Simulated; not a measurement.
Level of theory: DFT PBE, scalar-relativistic, plane waves, PAW. All cells share a 420 eV cutoff and Γ-centred k meshes spaced at most about 0.3 Å⁻¹ (about 0.25 or finer for metals, 2π included). No spin polarisation.

These are static total energies at zero pressure.

Question: Order these relaxed structures of TaAl₃O by energy, lowest first, with the energy over the lowest of them.
A.

```
CELL_PARAMETERS angstrom
4.09932 0.00000 0.00000
0.00000 4.09932 0.00000
0.00000 0.00000 4.09932
ATOMIC_POSITIONS crystal
Ta 0.50000 0.50000 0.50000
Al 0.00000 0.00000 0.50000
Al 0.50000 0.00000 0.00000
Al 0.00000 0.50000 0.00000
O 0.00000 0.00000 0.00000
```

B.

```
CELL_PARAMETERS angstrom
5.60761 0.00000 0.00000
-2.80381 4.85634 0.00000
0.00000 0.00000 3.84988
ATOMIC_POSITIONS crystal
Ta 0.00000 0.00000 0.50000
Al 0.50000 0.00000 0.50000
Al 0.00000 0.50000 0.50000
Al 0.50000 0.50000 0.50000
O 0.00000 0.00000 0.00000
```

C.

```
CELL_PARAMETERS angstrom
5.80092 0.00000 0.00000
-2.90046 5.02374 0.00000
0.00000 0.00000 2.86294
ATOMIC_POSITIONS crystal
Ta 0.00000 0.00000 0.50000
Al 0.48940 0.51060 0.50000
Al 0.48940 0.97881 0.50000
Al 0.02119 0.51060 0.50000
O 0.66667 0.33333 0.50000
```

Answer: A (0 meV/atom), B (199 meV/atom), C (312 meV/atom). Forms: A antiperovskite type, Pm-3m; B P6/mmm; C P-6m2. Counting Al or Ta atoms around O (for each partner element, those within 1.25 times its shortest distance or 1.15 times the sum of covalent radii, where it is the nearest in units of that sum or under 1.3): A has O 6; B has O 2; C has O 3. All come from invented guesses. Shaken at random and relaxed again, A came back.

Spin–orbit coupling, which can matter for Ta, is left out. Cells without such a test can be saddle points. Some types were kept out of the candidates beforehand, so the set may lack a known form.
